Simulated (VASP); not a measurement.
# C (Im-3m) in VASP: a series of runs

Runs on C. Level: PBE. Tasks: single point, relaxation of cell and atoms.

Everything below comes from runs of VASP 6.6.1. Logs are shortened: lines on timing, memory, paths and dates and some standing lists are left out, and cuts for length are marked.

### Step 1. The structure

The structure is cubic, space group Im-3m (No. 229). Conventional cell: a = 2.885 Å, b = 2.885 Å, c = 2.885 Å, α = 90.00°, β = 90.00°, γ = 90.00°. C (site symmetry m-3m) is surrounded by 8 C at 2.50 Å.

The cell was built by a generator and needn't be a form met in nature.

### Step 2. Single point, PBE

INCAR

```
SYSTEM = C
PREC = Accurate ; ENCUT = 520
EDIFF = 1E-6 ; ISMEAR = 0
SIGMA = 0.1 ; LREAL = .FALSE.
LASPH = .TRUE. ; NELM = 100
ALGO = Normal ; ISIF = 2
LWAVE = .FALSE. ; LCHARG = .FALSE.
GGA = PE ; NBANDS = 8
```

KPOINTS

```
regular mesh
0
G
  8 8 8
  0 0 0
```

POSCAR

```
C
1.0
   -1.4422620478      1.4422620478      1.4422620478
    1.4422620478     -1.4422620478      1.4422620478
    1.4422620478      1.4422620478     -1.4422620478
C
1
Direct
    0.0000000000      0.0000000000      0.0000000000
```

Potentials or basis: VASP PAW PBE potentials, release 64 (C).

Launch:

```sh
$ cat potpaw_PBE.64/C/POTCAR > POTCAR
$ mpirun -np 1 vasp_std > vasp.out
```

OUTCAR:

```text
SYSTEM = C
   PREC = Accurate
   ENCUT = 520
   EDIFF = 1E-6
   ISMEAR = 0
   LREAL = .FALSE.
   LASPH = .TRUE.
   NELM = 100
   ISIF = 2
   GGA = PE

 ion  position               nearest neighbor table
   1  0.000  0.000  0.000-

  LATTYP: Found a body centered cubic cell.
 ALAT       =     2.8845240956

  Lattice vectors:

 A1 = (  -1.4422620478,   1.4422620478,   1.4422620478)
 A2 = (   1.4422620478,  -1.4422620478,   1.4422620478)
 A3 = (   1.4422620478,   1.4422620478,  -1.4422620478)

Analysis of symmetry for initial positions (statically):
=====================================================================
 Subroutine PRICEL returns:
 Original cell was already a primitive cell.

 Routine SETGRP: Setting up the symmetry group for a
 body centered cubic supercell.

 Subroutine GETGRP returns: Found 48 space group operations
 (whereof 48 operations were pure point group operations)
 out of a pool of 48 trial point group operations.

The static configuration has the point symmetry O_h .

Analysis of symmetry for dynamics (positions and initial velocities):
=====================================================================
 Subroutine PRICEL returns:
 Original cell was already a primitive cell.

 Routine SETGRP: Setting up the symmetry group for a
 body centered cubic supercell.

 Subroutine GETGRP returns: Found 48 space group operations
 (whereof 48 operations were pure point group operations)
 out of a pool of 48 trial point group operations.

The dynamic configuration has the point symmetry O_h .

 Subroutine INISYM returns: Found 48 space group operations
 (whereof 48 operations are pure point group operations),
 and found     1 'primitive' translations

----------------------------------------------------------------------------------------

                                     Primitive cell

  volume of cell :      12.0003

  direct lattice vectors                    reciprocal lattice vectors
    -1.442262048  1.442262048  1.442262048     0.000000000  0.346677638  0.346677638
     1.442262048 -1.442262048  1.442262048     0.346677638  0.000000000  0.346677638
     1.442262048  1.442262048 -1.442262048     0.346677638  0.346677638  0.000000000

  length of vectors
     2.498071145  2.498071145  2.498071145     0.490276217  0.490276217  0.490276217

  position of ions in fractional coordinates (direct lattice)
     0.000000000  0.000000000  0.000000000

  ion indices of the primitive-cell ions
   primitive index   ion index
                 1           1

----------------------------------------------------------------------------------------

 KPOINTS: regular mesh

Automatic generation of k-mesh.
 Grid dimensions read from file:
 generate k-points for:    8    8    8

 Generating k-lattice:

  Cartesian coordinates                     Fractional coordinates (reciprocal lattice)
     0.000000000  0.043334705  0.043334705     0.125000000  0.000000000  0.000000000
     0.043334705  0.000000000  0.043334705     0.000000000  0.125000000  0.000000000
     0.043334705  0.043334705  0.000000000     0.000000000  0.000000000  0.125000000

  Length of vectors
     0.061284527  0.061284527  0.061284527

  Shift w.r.t. Gamma in fractional coordinates (k-lattice)
     0.000000000  0.000000000  0.000000000

 Subroutine IBZKPT returns following result:
 ===========================================

 Found     29 irreducible k-points:

 Following reciprocal coordinates:
            Coordinates               Weight
  0.000000  0.000000  0.000000      1.000000
  0.125000  0.000000  0.000000     12.000000
  0.250000  0.000000  0.000000     12.000000
  0.375000  0.000000  0.000000     12.000000
  0.500000  0.000000  0.000000      6.000000
  0.125000  0.125000  0.000000     24.000000
[... 16 lines left out ...]
 -0.250000  0.250000  0.250000      6.000000
 -0.375000  0.375000  0.250000     24.000000
 [... further k-points ...]
   k-points           NKPTS =     29   k-points in BZ     NKDIM =     29   number of bands    NBANDS=      8
   number of dos      NEDOS =    301   number of ions     NIONS =      1
   total plane-waves  NPLWV =   8000
   dimension x,y,z NGX =    20 NGY =   20 NGZ =   20
   dimension x,y,z NGXF=    40 NGYF=   40 NGZF=   40
   ions per type =               1
   NGX,Y,Z   is equivalent  to a cutoff of  13.31, 13.31, 13.31 a.u.
   NGXF,Y,Z  is equivalent  to a cutoff of  26.62, 26.62, 26.62 a.u.
 SYSTEM =  C
   PREC   = accura    normal or accurate (medium, high low for compatibility)
   ISTART =      0    job   : 0-new  1-cont  2-samecut
   ICHARG =      2    charge: 1-file 2-atom 10-const
   ISPIN  =      1    spin polarized calculation?
   LNONCOLLINEAR =      F non collinear calculations
   LSORBIT =      F    spin-orbit coupling
   LASPH  =      T    aspherical Exc in radial PAW
   ENCUT  =  520.0 eV  38.22 Ry    6.18 a.u.   4.64  4.64  4.64*2*pi/ulx,y,z
   NELM   =    100;   NELMIN=  2; NELMDL= -5     # of ELM steps
   EDIFF  = 0.1E-05   stopping-criterion for ELM
   LREAL  =      F    real-space projection
   EDIFFG = 0.1E-04   stopping-criterion for IOM
   NSW    =      0    number of steps for IOM
   IBRION =     -1    ionic relax: 0-MD 1-quasi-New 2-CG
   NFREE  =      0    steps in history (QN), initial steepest desc. (CG)
   ISIF   =      2    stress and relaxation
   ISYM   =      2    0-nonsym 1-usesym 2-fastsym
   POTIM  = 0.5000    time-step for ionic-motion
   TEBEG  =    0.0;   TEEND  =   0.0 temperature during run
   PSTRESS=    0.0 pullay stress
   NELECT =       4.0000    total number of electrons
   NUPDOWN=      -1.0000    fix difference up-down
   EMIN   =  10.00;   EMAX   =-10.00  energy-range for DOS
   EFERMI =   0.00;   METHOD = LEGACY
   ISMEAR =     0;   SIGMA  =   0.10  broadening in eV -4-tet -1-fermi 0-gaus
   EFERMI_NEDOS =   21; number of points for ismear=-14 and -15
   IALGO  =     38    algorithm
   IMIX   =      4    mixing-type and parameters
     AMIX     =   0.40;   BMIX     =  1.00
     AMIX_MAG =   1.60;   BMIX_MAG =  1.00
  volume/ion in A,a.u.               =      12.00        80.98
  Fermi-wavevector in a.u.,A,eV,Ry     =   1.135091  2.145011 17.530174  1.288431
  Thomas-Fermi vector in A             =   2.271795
   LORBIT       =      0    0 simple, 1 ext, 2 COOP (PROOUT), +10 PAW based schemes
   GGA     = PE    functional components
   LHFCALC =     F    Hartree Fock is set to
   AEXX    =    0.0000 exact exchange contribution
   IVDW    =     0    specifies the selected vdW correction
   LEPSILON=     F    determine dielectric tensor
   LRPA    =     F    only Hartree local field effects (RPA)
 non-spin polarized calculation
 Gauss-broadening in eV      SIGMA  =   0.10
  energy-cutoff  :      520.00
  volume of cell :       12.00
 maximum number of plane-waves:       336
   NGX =  9   NGY =  9   NGZ =  9

 number of electron       4.0000000 magnetization

 Free energy of the ion-electron system (eV)
  ---------------------------------------------------
  ext. energy  EPLUGINS =         0.00000000
  ---------------------------------------------------
  free energy    TOTEN  =        -4.05242773 eV

  energy without entropy =       -4.05105737  energy(sigma->0) =       -4.05174255

 E-fermi :   1.9575     XC(G=0): -10.3983

 val. band max:        1.9406899991   @ k =   0.5000   0.5000   0.3750
 cond. band min:       2.2876625577   @ k =  -0.3750   0.3750   0.3750
 fundamental gap:      0.3469725586
 Fermi energy:         1.9575107029

 k-point     1 :       0.0000    0.0000    0.0000
  band No.  band energies     occupation
      1     -11.3089      2.00000
      2       6.9513      0.00000
      3       6.9513      0.00000
      4       6.9513      0.00000
      5      21.2894      0.00000
      6      27.5344      0.00000
      7      27.5344      0.00000
      8      27.5344      0.00000

 k-point     2 :       0.1250    0.0000    0.0000
  band No.  band energies     occupation
      1     -10.8611      2.00000
      2       5.8825      0.00000
      3       6.5481      0.00000
      4       6.8788      0.00000
      5      21.6468      0.00000
      6      24.6638      0.00000
      7      25.3879      0.00000
      8      28.8739      0.00000

 k-point     3 :       0.2500    0.0000    0.0000
  band No.  band energies     occupation
      1      -9.5460      2.00000
      2       3.1741      0.00000
      3       5.6851      0.00000
      4       6.6950      0.00000
      5      20.1469      0.00000
      6      22.8429      0.00000
      7      23.5510      0.00000
      8      28.3937      0.00000

 k-point     4 :       0.3750    0.0000    0.0000
  band No.  band energies     occupation
      1      -7.5062      2.00000
      2      -0.1520      2.00000
      3       4.9385      0.00000
      4       6.5020      0.00000
      5      18.1287      0.00000
      6      21.2347      0.00000
      7      24.5546      0.00000
      8      29.0200      0.00000

 k-point     5 :       0.5000    0.0000    0.0000
  band No.  band energies     occupation
      1      -5.8280      2.00000
      2      -2.3372      2.00000
      3       4.6550      0.00000
      4       6.4195      0.00000
      5      17.4673      0.00000
      6      20.6920      0.00000
      7      25.0188      0.00000
      8      29.7388      0.00000
[... 177 lines left out ...]
 k-point    22 :       0.2500    0.2500    0.2500
  band No.  band energies     occupation
      1      -4.5683      2.00000
      2       1.1053      2.00000
      3       1.1053      2.00000
      4       1.1053      2.00000
      5      22.4978      0.00000
      6      22.4978      0.00000
      7      22.4978      0.00000
      8      38.9846      0.00000

 k-point    23 :      -0.2500    0.2500    0.2500
  band No.  band energies     occupation
      1      -7.8585      2.00000
      2       3.3869      0.00000
      3       4.1106      0.00000
      4       4.1106      0.00000
      5      17.9838      0.00000
      6      21.7714      0.00000
      7      25.8684      0.00000
      8      25.8684      0.00000

 k-point    24 :      -0.3750    0.3750    0.2500
  band No.  band energies     occupation
      1      -5.9531      2.00000
      2       1.0117      2.00000
      3       3.2266      0.00000
      4       4.1084      0.00000
      5      16.6411      0.00000
      6      20.1562      0.00000
      7      25.9685      0.00000
      8      26.7524      0.00000

 [... further k-points ...]

------------------------ aborting loop because EDIFF is reached ----------------------------------------

  FORCE on cell =-STRESS in cart. coord.  units (eV):
  Direction    XX          YY          ZZ          XY          YZ          ZX
  --------------------------------------------------------------------------------------
  -------------------------------------------------------------------------------------
  Total       -2.2557093     -2.2557093     -2.2557093     -0.0000000     -0.0000000     -0.0000000
  in kB     -301.1627065   -301.1627065   -301.1627065     -0.0000000     -0.0000000     -0.0000000
  external PRESSURE =    -301.1627065 kB  Pullay stress =       0.0000000 kB

 VOLUME and BASIS-vectors are now :
 -----------------------------------------------------------------------------
  energy-cutoff  :      520.00
  volume of cell :       12.00
      direct lattice vectors                 reciprocal lattice vectors
    -1.442262048  1.442262048  1.442262048     0.000000000  0.346677638  0.346677638
     1.442262048 -1.442262048  1.442262048     0.346677638  0.000000000  0.346677638
     1.442262048  1.442262048 -1.442262048     0.346677638  0.346677638  0.000000000

 POSITION                                       TOTAL-FORCE (eV/Angst)
 -----------------------------------------------------------------------------------
      0.00000      0.00000      0.00000         0.000000     -0.000000      0.000000
 -----------------------------------------------------------------------------------
    total drift:                                0.000000      0.000000     -0.000000

  FREE ENERGIE OF THE ION-ELECTRON SYSTEM (eV)
  ---------------------------------------------------
  free  energy   TOTEN  =        -4.0524277274 eV

  energy  without entropy=       -4.0510573685  energy(sigma->0) =       -4.05174255
```

Wall time 3.7 s (1 thread of Intel Xeon Platinum 8488C (Sapphire Rapids), shared host); peak memory 0.11 GiB.

Results:

```
Free energy            : -4.0524 eV
Pressure               : -30.1 GPa
Band gap on the k mesh : none (metal or under the smearing width)
```

Caveat: the k mesh is coarse (spacing up to 0.39 Å⁻¹), so the values aren't converged; the pressure on the cell as given is tens of GPa.

### Step 3. Single point, PBE

This run uses another cell than the first one: it holds 8 atoms, not 1.

Edit INCAR of step 2 so:

```diff
@@ -7,2 +7,2 @@
 LWAVE = .FALSE. ; LCHARG = .FALSE.
-GGA = PE ; NBANDS = 8
+GGA = PE ; NBANDS = 26
```

KPOINTS

```
regular mesh
0
G
  4 4 6
  0 0 0
```

POSCAR

```
C
1.0
    4.3502707011     -3.0746643487      0.0000000000
    4.3502707011      3.0746643487      0.0000000000
   -1.7949533494      0.0000000000      3.6318046636
C
8
Direct
    0.8260000000      0.8260000000      0.1740000000
    0.1740000000      0.1740000000      0.8260000000
    0.2480000000      0.2480000000      0.1860000000
    0.7520000000      0.7520000000      0.8140000000
    0.7691000000      0.3029000000      0.1810000000
    0.6971000000      0.2309000000      0.8190000000
    0.2309000000      0.6971000000      0.8190000000
    0.3029000000      0.7691000000      0.1810000000
```

Potentials or basis: VASP PAW PBE potentials, release 64 (C).

Launch:

```sh
$ cat potpaw_PBE.64/C/POTCAR > POTCAR
$ mpirun -np 1 vasp_std > vasp.out
```

It took 67 s on 1 thread of AMD EPYC 7R13 (Zen 3), shared host; peak memory 0.19 GiB.

The run converged. Its results:

```
Free energy            : -43.5028 eV
Pressure               : -3.6 GPa
Largest force          : 2.041 eV/Å
Band gap on the k mesh : none (metal or under the smearing width)
```

Forces on the atoms (eV/Å):
```
C    1.224  0.000  1.420
C   -1.224  0.000 -1.420
C   -0.755  0.000  1.897
C    0.755  0.000 -1.897
C    0.095 -0.862  1.449
C   -0.095 -0.862 -1.449
C   -0.095  0.862 -1.449
C    0.095  0.862  1.449
```

Stress tensor (GPa, compression positive):
```
-17.32   0.00  -1.52
  0.00  -7.88   0.00
 -1.52   0.00  14.38
```

Levels at points of the mesh, in eV from the Fermi level:
```
           k point  band 13  band 14  band 15  band 16  band 17  band 18  band 19  band 20
(0.00, 0.00, 0.00)    -2.41    -1.40    -1.28     0.32     0.97     1.00     1.12     1.21
(0.50, 0.00, 0.00)    -2.33    -1.48    -0.94    -0.51    -0.04     0.75     0.90     1.44
(0.50, 0.50, 0.00)    -1.95    -1.68    -0.77    -0.67    -0.04     0.02     0.33     0.67
(0.00, 0.00, 0.50)    -1.08    -0.69    -0.57     0.17     0.70     0.76     0.98     1.04
(0.50, 0.00, 0.50)    -1.72    -0.87    -0.41     0.02     0.21     0.46     0.61     1.31
(0.50, 0.50, 0.50)    -1.80    -1.39    -0.40    -0.08     0.07     0.32     0.39     1.09
```

Caveat: forces of over 1 eV/Å show positions far from the minimum, so gaps and moduli don't describe the material at rest.

### Step 4. Single point, PBE

This run uses another cell than the first one, of 20.17 Å³/atom, 1.681 times its volume.

INCAR

```
  PREC = Accurate
  ENCUT = 520
  EDIFF = 1E-7
  ISMEAR = 0
  SIGMA = 0.1
  LREAL = F
  LASPH = T
  NELM = 100
  ALGO = Fast
  ISIF = 2
  LWAVE = F
  LCHARG = F
  GGA = PE
  NBANDS = 8
```

KPOINTS

```
Automatic mesh
0
Gamma
  10 10 6
```

POSCAR

```
C
1.0
    0.6396283620     -3.9092636271      0.0000000000
    0.6396283620      3.9092636271      0.0000000000
    0.0000000000      0.0000000000      4.0342024293
C
1
Direct
    0.0000000000      0.0000000000      0.0000000000
```

Launch:

```sh
$ cat potpaw_PBE.64/C/POTCAR > POTCAR
$ mpirun -np 1 vasp_std > vasp.out
```

Wall time 18 s (1 thread of Intel Xeon 6975P-C (Granite Rapids), shared host); peak memory 0.15 GiB.

Results (log left out):

```yaml
Free_energy: -8.3901 eV
Pressure: 0.0 GPa
Band_gap_on_the_k_mesh: none (metal or under the smearing width)
```

Stress tensor (GPa, compression positive):
```
-0.52  0.00  0.00
 0.00  0.34  0.00
 0.00  0.00  0.18
```

Levels at points of the mesh, in eV from the Fermi level:
```
           k point  band 1  band 2  band 3  band 4  band 5  band 6  band 7  band 8
(0.00, 0.00, 0.00)  -15.23   -3.98   -3.91    5.07    9.67   15.02   15.49   16.21
(0.50, 0.00, 0.00)   -7.94    9.78   12.37   12.46   23.85   25.04   26.83   30.20
(0.50, 0.50, 0.00)  -15.15   -4.60   -3.91    7.89    8.04   12.02   15.78   17.59
(0.00, 0.00, 0.50)  -15.17   -4.55   -3.86    7.85    7.89   12.49   15.90   16.70
(0.50, 0.00, 0.50)   -7.94    9.88   12.30   12.39   23.31   24.22   29.64   29.73
(0.50, 0.50, 0.50)  -15.10   -4.49   -4.42    7.12   10.89   11.11   15.70   18.84
```

Caveat: the k mesh is coarse (spacing up to 0.50 Å⁻¹), so the values aren't converged.

(Continued in part 2 of 2.)
